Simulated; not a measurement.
These are results of an electronic-structure code, DFT PBE, scalar-relativistic, plane waves, PAW, not measurements. All cells share a 420 eV cutoff and Γ-centred k meshes spaced at most about 0.3 Å⁻¹ (about 0.25 or finer for metals, 2π included). Cells run with spin keep no moment; the others have no spin polarisation.

These are static total energies at zero pressure.

Problem. Order these relaxed structures of Ti2GaS3 by energy, lowest first, with the energy over the lowest of them.
A.

```
Ti Ga S
1.0
     3.32538    0.00000    0.00000
    -1.66269    2.87987    0.00000
     0.00000    0.00000   10.82317
Ti Ga S
2 1 3
Direct
  0.00000 0.00000 0.34857
  0.00000 0.00000 0.65143
  0.00000 0.00000 0.00000
  0.33333 0.66667 0.21128
  0.33333 0.66667 0.50000
  0.33333 0.66667 0.78872
```

B.

```
Ti Ga S
1.0
     3.34976    0.00000    0.00000
    -1.67488    2.90098    0.00000
     0.00000    0.00000   10.62484
Ti Ga S
2 1 3
Direct
  0.66667 0.33333 0.65001
  0.66667 0.33333 0.35000
  0.00000 0.00000 0.00000
  0.00000 0.00000 0.50000
  0.33333 0.66667 0.21010
  0.33333 0.66667 0.78990
```

C.

```
Ti Ga S
1.0
     3.46333    0.00000    0.00000
    -1.73167    2.99933    0.00000
     0.00000    0.00000   22.37163
Ti Ga S
4 2 6
Direct
  0.66667 0.33333 0.22747
  0.33333 0.66667 0.35321
  0.66667 0.33333 0.64679
  0.33333 0.66667 0.77253
  0.00000 0.00000 0.05961
  0.00000 0.00000 0.94039
  0.00000 0.00000 0.28906
  0.33333 0.66667 0.16144
  0.66667 0.33333 0.83856
  0.00000 0.00000 0.71094
  0.66667 0.33333 0.41507
  0.33333 0.66667 0.58493
```

Solution. A (0 meV/atom), B (11 meV/atom), C (72 meV/atom). Forms: A P-6m2; B P-6m2; C P-3m1. Counting S atoms around Ga and Ti (those within 1.25 times the shortest such distance or 1.15 times the sum of covalent radii; the shortest distance is added where it is long for a bond): A has Ti 6, Ga 6 from 3.0 Å; B has Ti 6, Ga 6 from 3.0 Å; C has Ti 6, Ga 3 from 3.0 Å. All come from invented guesses.

The k mesh leaves some 4 meV/atom of noise in the energy of each metallic cell. Weakly bound directions are ill-defined at this level, which has no dispersion term (P-3m1), and this can change margins and order among such cells. In P-6m2 at 17.3 Å³/atom an odd number of electrons in the primitive cell allows no gap without spin; a larger cell or a magnetic state could open one. A magnetic state wasn't ruled out in cells without spin, among them P-6m2 at 17.3 Å³/atom. Cells relaxed within their symmetry can be saddle points. Some candidate types were left out of the draw beforehand, so a known form may be missing.
